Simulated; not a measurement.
## A series in volume per atom on LaMg

Results calculated with an electronic-structure code, not measured. Plane-wave density functional theory, PAW datasets, Gaussian smearing 0.05 eV: one cell with all forces under 0.002 eV/angstrom; stress (xx yy zz yz xz xy) and pressure positive in compression; spin moments; energy counted from the lowest of this functional's runs near zero pressure.

Cell of the first row (space group Pm-3m, No. 221):
```
cell vectors (Å)
   3.9008     0.0000     0.0000
   0.0000     3.9008     0.0000
   0.0000     0.0000     3.9008
atoms (fractions of the cell vectors)
La  0.00000  0.00000  0.00000
Mg  0.50000  0.50000  0.50000
```

Settings of every row: functional r2SCAN; exact exchange fraction 0; fraction rule fixed; exchange screening 0 Å⁻¹; dispersion D3(BJ)-ATM; spin treatment none; moment partition spheres; spin axis none; wave cutoff 500 eV; k mesh 8x8x8; SCF start atoms; lower state search light; symmetry use detected.

Atom first moment, atom hubbard u: 0 on all atoms.

Limits: no spin-orbit coupling, which matters for these elements.

| row | volume per atom (Å³) | energy above zero pressure cell (meV per atom) | dispersion energy (meV per atom) | pressure (GPa) |
| --- | --- | --- | --- | --- |
| 1 | 29.678 | 5.32 | -147.6 | 1.52 |
| 2 | 30.296 | 1.19 | -144.8 | 0.72 |
| 3 | 30.915 | 0 | -142.1 | 0 |
| 4 | 31.043 | 0.1 | -141.6 | -0.14 |
| 5 | 31.167 | ? | ? | ? |
| 6 | 31.533 | 1.46 | -139.5 | -0.66 |
| 7 | 32.151 | 5.31 | -137 | -1.25 |

Question: what energy above zero pressure cell and dispersion energy should row 5 give?

Worked fit of energy above zero pressure cell. Take u = (V_r/V)^(2/3) − 1 with V_r = 30.979 Å³ an atom, which is twice the finite (Eulerian) strain; such expansions in the strain, on which the Birch-Murnaghan equation of state is built, carry the rest volume and the bulk modulus. The shown rows have u = 0.02902, 0.01497, 0.00138, -0.00137, -0.01175, -0.02445. Least squares give energy above zero pressure cell = 0.034 − 33.88 × u + 7441 × u² meV per atom; a straight line predicts inner rows, each left out in turn, worse (root mean square 2.1 against 0.0054 meV per atom). The rows lie off it by 0.00, 0.00, 0.00, 0.01, 0.00, 0.00. Its lowest point lies at u = 0.0023, or V = 30.87 Å³ an atom, and the curvature there gives the bulk modulus at fixed shape and fractions, B = (4/9)(1 + u)² E″(u)/V = 34.5 GPa. The withheld row has u = -0.00403, so the fit gives 0.034 − 33.88 × (-0.00403) + 7441 × (-0.00403)² = 0.29 meV per atom.

The calculation gave 0.29 meV per atom. The fit meets it to the printed digit.

Worked fit of dispersion energy. Take u = (V_r/V)^(2/3) − 1 with V_r = 30.979 Å³ an atom, which is twice the finite (Eulerian) strain; such expansions in the strain, on which the Birch-Murnaghan equation of state is built, carry the rest volume and the bulk modulus. The shown rows have u = 0.02902, 0.01497, 0.00138, -0.00137, -0.01175, -0.02445. Least squares give dispersion energy = −141.84 − 198.2 × u − 6 × u² meV per atom. All shown rows lie on it to the printed digit. The withheld row has u = -0.00403, so the fit gives −141.84 − 198.2 × (-0.00403) − 6 × (-0.00403)² = -141.0 meV per atom.

The calculation gave -141 meV per atom. The fit meets it to the printed digit.

The other values of row 5: pressure -0.28 GPa.

Timing: 7 timed runs behind this (inputs of 2 atoms) needed 1.8 to 2.1 s of wall time each (median 1.9 s), on 4 threads of Arm Neoverse V1. Launch command: `dft run input.yaml --threads 4 --pin off --max-ram 6144MiB --backend cpu --events-out ev --progress --plain --runs-dir out`. The hosts were shared with other jobs. The program was a development build.
